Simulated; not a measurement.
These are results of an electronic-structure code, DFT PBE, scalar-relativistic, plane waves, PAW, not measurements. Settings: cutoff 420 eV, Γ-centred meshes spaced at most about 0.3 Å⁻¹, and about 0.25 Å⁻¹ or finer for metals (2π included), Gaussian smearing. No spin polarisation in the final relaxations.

Temperature and zero-point effects are left out. All come from trial cells, and lower structures may exist.

Question: Order these relaxed structures of La3Si2F by energy, lowest first, with the energy over the lowest of them.
1.

```
La Si F
1.0
     4.33551    0.00000    0.00000
    -2.16775    3.75466    0.00000
     0.00000    0.00000    9.74344
La Si F
3 2 1
Direct
  0.66667 0.33333 0.14737
  0.33333 0.66667 0.85263
  0.00000 0.00000 0.50000
  0.66667 0.33333 0.69139
  0.33333 0.66667 0.30861
  0.00000 0.00000 0.00000
```

2.

```
La Si F
1.0
     2.97457   -6.83597    0.00000
     2.97457    6.83597    0.00000
     0.00000    0.00000    4.29080
La Si F
3 2 1
Cartesian
  2.9746 4.9651 2.1454
  2.9746 -4.9651 2.1454
  2.9746 0.0000 0.0000
  2.9746 -2.0796 2.1454
  2.9746 2.0796 2.1454
  0.0000 0.0000 0.0000
```

3.

```
La Si F
1.0
     5.25044    0.00000    0.00000
    -2.62522    4.54702    0.00000
     0.00000    0.00000    6.14491
La Si F
3 2 1
Direct
  0.33333 0.66667 0.32156
  0.66667 0.33333 0.67844
  0.00000 0.00000 0.00000
  0.33333 0.66667 0.81700
  0.66667 0.33333 0.18300
  0.00000 0.00000 0.50000
```

4.

```
La Si F
1.0
     7.91786    0.00000    0.00000
    -3.95893    6.85707    0.00000
     0.00000    0.00000    3.97179
La Si F
3 2 1
Direct
  0.50000 0.00000 0.50000
  0.50000 0.50000 0.50000
  0.00000 0.50000 0.50000
  0.33333 0.66667 0.00000
  0.66667 0.33333 0.00000
  0.00000 0.00000 0.00000
```

Answer: 1 (0 meV/atom), 3 (179 meV/atom), 2 (301 meV/atom), 4 (691 meV/atom). Forms: 1 P-3m1; 3 P-3m1; 2 Cmmm; 4 P6/mmm. Counting La or Si atoms around F (for each partner element, those within 1.25 times its shortest distance or 1.15 times the sum of covalent radii, where it is the nearest in units of that sum or under 1.3; the shortest distance is added where it exceeds 1.18 times the sum of covalent radii): cell 1 has F 6; cell 3 has F 8; cell 2 has F 6; cell 4 has F 12 from 4.4 Å.

Cells relaxed within their symmetry can be saddle points. Some types were kept out of the candidates beforehand, so the set may lack a known form.

Timing: 4 of the runs behind this (PBE cell relaxation; inputs of 6 atoms) took 76 s to 15 min of wall time each, on one thread of AMD EPYC (Zen 3) or Arm Neoverse V2. Launch command of the longest: `dft run input.yaml --threads 1 --pin off --max-ram 2560MiB --backend cpu --events-out ev --progress --plain --runs-dir out`. The hosts were shared, and the program was a development build.
